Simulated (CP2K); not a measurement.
Crystal: PtS.

```
Pt S
1.0
     3.77249    0.00000    0.00000
     1.88624    3.26707    0.00000
     1.88624    1.08902    3.08022
Pt S
1 1
Cartesian
  3.7725 2.1780 1.5401
  0.0000 0.0000 0.0000
```

The cell comes from a database or a generator and needn't be the stable form of this composition.

Base run:

```yaml
Program: CP2K 2026.2
Functional: PBE
Potentials_or_basis: POTENTIAL_UZH Pt GTH-PBE-q18, S GTH-PBE-q6; TZVP-MOLOPT-PBE-GTH basis
Density_cutoff: 9184 eV
k_mesh: 9 × 9 × 9
Occupations: fermi-dirac, width 0.05 eV
Spin: no spin polarisation
```

Its results: band gap on the k mesh none (metal or under the smearing width); pressure -16.1 GPa.

Task: The run is repeated on the same cell with these changes: functional from PBE to RPBE. What comes out?

Result: Band gap on the k mesh none (metal or under the smearing width); pressure -13.6 GPa.

RPBE binds less tightly than PBE, so the same cell stands under more pressure.

Caveats: the basis of atomic orbitals isn't converged, which shifts pressures, moduli and gaps; the potentials were made for another functional, which shifts forces and pressure (some runs).

Not every run made on this cell is shown here.

Wall-clock times with 2 atoms in the input: RPBE single point, 31 s; PBE single point, 31 s. They ran on one thread of Arm Neoverse V1. Launch command: `OMP_NUM_THREADS=1 cp2k.psmp -i pts_scf.inp -o pts_scf.out`. The times give a sense of scale, and aren't a controlled comparison. The hosts were shared with other jobs.
